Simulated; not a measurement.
## Two states of VN

```
CELL_PARAMETERS angstrom
4.23248 2.11624 2.11624
2.11624 4.23248 2.11624
2.11624 2.11624 4.23248
ATOMIC_POSITIONS crystal
V 0.00000 0.00000 0.00000
V 0.50000 0.50000 0.50000
N 0.25000 0.25000 0.25000
N 0.75000 0.75000 0.75000
```

Single point with PBE. Cutoff 420 eV, PAW datasets, 7×7×7 Γ-centred k mesh, gaussian filling (width 0.0429 eV).

State A: V1 up, V2 down (collinear spin). State B: no moments (collinear spin).

Problem. Which state is lower, and how do they differ?

Solution. State A is lower by 1.6 meV an atom at zero smearing. So small a gap isn't resolved on this mesh where a state is a metal.

```
state  free energy (meV/atom)  largest moment in a small sphere (μB)  net moment (μB/cell)  gap on mesh (eV)  pressure (GPa)  largest force (eV/Å)
    A                     0.0                                   0.81                  0.00             metal           -17.9                  0.00
    B                     1.9                                   0.00                  0.00             metal           -21.9                  0.00
```

Origin: a known structure type with other elements, at an estimated volume, so it need not be a known compound. Caveats: semilocal functionals often miss the gap of such magnets; the k mesh is coarse if the cell is a metal; atoms or cell far from equilibrium.

Of two timed runs behind this (inputs of 4 atoms), the shorter took 48 s of wall time and the longer 2 min, on one thread (processor not recorded). The program was a development build.
